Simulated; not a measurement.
In HoN (rock salt type) the Ho atom of the primitive cell, with all its periodic images, is moved by 0.02 Å along x.

```xyz
2
Lattice="0.0000 2.4370 2.4370 2.4370 0.0000 2.4370 2.4370 2.4370 0.0000" Properties=species:S:1:pos:R:3 pbc="T T T"
Ho    0.0200    0.0000    0.0000
N     2.4370    2.4370    2.4370
```

These are results of a development build, PBE, plane waves, PAW datasets (generated hard set), not measurements.

Cutoff 700 eV; k-mesh 8×8×8 Γ-centred; Fermi–Dirac smearing of 0.1 eV; no spin polarisation; no spin–orbit coupling.

(1) What force results, and what does it mean for the zone-centre vibration?

Answers

(1) The force on it along the displacement is -0.0529 eV/Å, a force constant of 2.65 eV/Å². The cell stands under a pressure of -2.4 GPa, which shifts the constant from its value at the relaxed volume. With the reduced mass of 12.91 u the zone-centre optical mode lies at 236 cm⁻¹ (7.08 THz) in this finite-step estimate.

| atom | Fx (eV/Å) | Fy (eV/Å) | Fz (eV/Å) |
| --- | --- | --- | --- |
| Ho1 | -0.0529 | 0.0000 | 0.0000 |
| N2 | 0.0529 | 0.0000 | 0.0000 |

The k-mesh is modest, so these values aren't fully converged in k. The open f shell is treated without spin here, so this is a model state and not the ground state.
